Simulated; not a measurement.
Level of theory: DFT PBE, scalar-relativistic, plane waves, PAW. All cells share a 420 eV cutoff and Γ-centred k meshes spaced at most about 0.3 Å⁻¹ (about 0.25 or finer for metals, 2π included). No spin polarisation.

Temperature and zero-point effects are left out.

Problem. Order these relaxed structures of HfTa2N4 by energy, lowest first, with the energy over the lowest of them.
A.

```cif
data_structure
_symmetry_space_group_name_H-M 'P-3m1'
_symmetry_Int_Tables_number 164
_cell_length_a 3.4125
_cell_length_b 3.4125
_cell_length_c 8.9963
_cell_angle_alpha 90.000
_cell_angle_beta 90.000
_cell_angle_gamma 120.000
_cell_volume 90.73
loop_
_atom_site_label
_atom_site_type_symbol
_atom_site_symmetry_multiplicity
_atom_site_Wyckoff_symbol
_atom_site_fract_x
_atom_site_fract_y
_atom_site_fract_z
_atom_site_occupancy
Hf1 Hf 1 a 0.00000 0.00000 0.00000 1
Ta1 Ta 2 d 0.66667 0.33333 0.66553 1
N1 N 2 d 0.66667 0.33333 0.88108 1
N2 N 2 d 0.66667 0.33333 0.38491 1
```

B.

```cif
data_structure
_symmetry_space_group_name_H-M 'Cmmm'
_symmetry_Int_Tables_number 65
_cell_length_a 6.2148
_cell_length_b 8.5218
_cell_length_c 3.1511
_cell_angle_alpha 90.000
_cell_angle_beta 90.000
_cell_angle_gamma 90.000
_cell_volume 166.89
loop_
_atom_site_label
_atom_site_type_symbol
_atom_site_symmetry_multiplicity
_atom_site_Wyckoff_symbol
_atom_site_fract_x
_atom_site_fract_y
_atom_site_fract_z
_atom_site_occupancy
Hf1 Hf 2 a 0.00000 0.00000 0.00000 1
Ta1 Ta 4 f 0.25000 0.25000 0.50000 1
N1 N 4 h 0.23799 0.00000 0.50000 1
N2 N 4 i 0.50000 0.75476 0.00000 1
```

Solution. A (0 meV/atom), B (28 meV/atom). Forms: A P-3m1; B Cmmm. Counting N atoms around Hf and Ta (those within 1.25 times the shortest such distance or 1.15 times the sum of covalent radii; a plus sign parts nearer from farther groups): A has Hf 6, Ta 4+1; B has Hf 6, Ta 6. Both come from invented guesses.

For metals, differences of a few meV/atom aren't resolved. Spin–orbit coupling, which can matter for Hf and Ta, is left out. Cells relaxed within their symmetry can be saddle points. Some structure types and database cells were kept out of the candidates from the start, so a known form may be missing.
